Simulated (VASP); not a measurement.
# SiC: molecular dynamics with a thermostat, by thermostat

SiC, F-43m (no. 216), 24 atoms in the cell. PBEsol, molecular dynamics; PAW potentials Si, C (PBE set).

| Thermostat | Mean temperature (K) | Rise of the mean potential energy above the start (meV/atom) | Electronic steps per ionic step after the first | Time (s) |
|---|---|---|---|---|
| none (NVE) | 384 | 51.7 | 4.0 | 153 |
| velocity scaling every step | 800 | 103.8 | 4.0 | 154 |
| Nose-Hoover, SMASS 0 | 725 | 95.1 | 4.0 | 146 |
| Nose-Hoover, SMASS 5 | 593 | 83.7 | 4.0 | 146 |
| Andersen, probability 0.2 | 749 | 98.3 | 5.9 | 202 |
| Andersen, probability 0.5 | 564 | 118.1 | 6.0 | 238 |
| Langevin, friction 5/ps | 489 | 63.3 | 5.0 | 188 |
| Langevin, friction 1/ps | 409 | 53.4 | 5.0 | 170 |
| Nose-Hoover chain of 4, period 10 steps, NRESPA 2, NS 3 | 762 | 100.1 | 4.0 | 153 |
| Nose-Hoover chain of 3, period 40 steps | 583 | 81.1 | 4.0 | 153 |
| CSVR, period 5 steps | 820 | 103.4 | 4.0 | 150 |

Limits: 128 fs of 24 atoms are too short for converged averages; the cell is only 5.0 Å across, so each atom moves in step with near copies of itself; rows 5, 6: redrawing many velocities at each step lowers the printed temperature under the true one.

## Input of the first row

INCAR:
```
  GGA = PS
  PREC = Normal
  ENCUT = 400
  EDIFF = 1E-5
  NELMIN = 4
  NELM = 60
  ALGO = Normal
  LREAL = Auto
  LASPH = True
  ISMEAR = 0
  SIGMA = 0.05
  ISYM = 0
  LWAVE = False
  LCHARG = False
  IBRION = 0
  NSW = 128
  POTIM = 1.0
  TEBEG = 800
  TEEND = 800
  ISIF = 2
  RANDOM_SEED = 412323 0 0
  MDALGO = 1
  ANDERSEN_PROB = 0.0
  KPAR = 4
  NCORE = 2
```

KPOINTS:
```
k-points
0
Monkhorst-Pack
  2 2 2
```

POSCAR:
```
SiC
1.0
    0.0000000000      4.3580000000      4.3580000000
    4.3580000000      0.0000000000      4.3580000000
    6.5370000000      6.5370000000      0.0000000000
Si C
12 12
Direct
    0.0000000000      0.0000000000      0.0000000000
    0.0000000000      0.0000000000      0.3333333333
    0.0000000000      0.0000000000      0.6666666667
    0.0000000000      0.5000000000      0.0000000000
    0.0000000000      0.5000000000      0.3333333333
    0.0000000000      0.5000000000      0.6666666667
    0.5000000000      0.0000000000      0.0000000000
    0.5000000000      0.0000000000      0.3333333333
    0.5000000000      0.0000000000      0.6666666667
    0.5000000000      0.5000000000      0.0000000000
    0.5000000000      0.5000000000      0.3333333333
    0.5000000000      0.5000000000      0.6666666667
    0.3750000000      0.3750000000      0.2500000000
    0.3750000000      0.3750000000      0.5833333333
    0.3750000000      0.3750000000      0.9166666667
    0.3750000000      0.8750000000      0.2500000000
    0.3750000000      0.8750000000      0.5833333333
    0.3750000000      0.8750000000      0.9166666667
    0.8750000000      0.3750000000      0.2500000000
    0.8750000000      0.3750000000      0.5833333333
    0.8750000000      0.3750000000      0.9166666667
    0.8750000000      0.8750000000      0.2500000000
    0.8750000000      0.8750000000      0.5833333333
    0.8750000000      0.8750000000      0.9166666667
```

Commands:
```
cat potpaw_PBE.64/Si/POTCAR potpaw_PBE.64/C/POTCAR > POTCAR
mpirun -np 8 vasp_std > vasp.out
```

Changes of the last row against the first:
```
- MDALGO = 1
- ANDERSEN_PROB = 0.0
+ MDALGO = 5
+ CSVR_PERIOD = 5
```

VASP 6.6.1 took 153 s on 8 cores (Intel Xeon 6975P-C (Granite Rapids)), a shared host.
